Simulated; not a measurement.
The elements of this relaxed trial crystal are hidden behind letters.

```
lattice vectors (Å)
   8.4446    0.0000    0.0000
  -4.2223    7.3132    0.0000
   0.0000    0.0000    9.6656
fractional positions
X 0.0000 0.0000 0.5000
X 0.0000 0.0000 0.0000
X 0.6667 0.3333 0.2500
X 0.3333 0.6667 0.7500
Z 0.8379 0.6759 0.3731
Z 0.8379 0.1621 0.3731
Z 0.3241 0.1621 0.3731
Z 0.6759 0.8379 0.6269
Z 0.1621 0.8379 0.6269
Z 0.1621 0.3241 0.6269
Z 0.8379 0.6759 0.1269
Z 0.8379 0.1621 0.1269
Z 0.3241 0.1621 0.1269
Z 0.6759 0.8379 0.8731
Z 0.1621 0.8379 0.8731
Z 0.1621 0.3241 0.8731
```

Method: DFT PBE, scalar-relativistic, plane waves, PAW. Settings of the last relaxation (16-atom cell): 420 eV, 6×6×4 k points, Gaussian smearing of 0.10 eV, no spin polarisation.

- Space group: P6_3/mmc (No. 194)
- Conventional cell: a = 8.445 Å, c = 9.666 Å
- Volume per atom: 37.31 Å³
- Density: 3.44 g/cm³
- Energy over the elements: +0.11 eV/atom
- Gap on the 6×6×4 mesh of the 16-atom cell: 0 eV (a metal)

Energies are uncorrected and count from the elements' standard states at the same level.

Task: X is a p-block element of period 4 and Z is a p-block element of period 4. Which elements are they?

Result: X = Ge, Z = Se, so the formula is GeSe3. Density times volume gives a mean mass of 3.44 × 37.31/1.6605 = 77.3 u per atom, and this set has 77.4 u. Around Ge on a site of symmetry -3m lie 6 Se at 2.67 Å; around Ge on a site of symmetry -6m2 lie 6 Se at 2.77 Å; around Se lie 1 Se at 2.38 Å and 2 Ge at 2.67–2.77 Å. Other sets within the hints have nearly the same mass, so mass alone doesn't settle it; this one was computed.

A structure relaxed within its symmetry needn't be a true minimum.

Wall time of the runs with 16 atoms in the input, where recorded: PBE single point, 20 s; PBE cell relaxation (2 runs), 7 to 7.1 min each. They ran on one thread of Arm Neoverse V2. Launch command: `dft run input.yaml --threads 1 --pin off --max-ram 2560MiB --backend cpu --events-out ev --progress --plain --runs-dir out`. Each time covers all that its run computed. The hosts were shared, and the program was a development build.
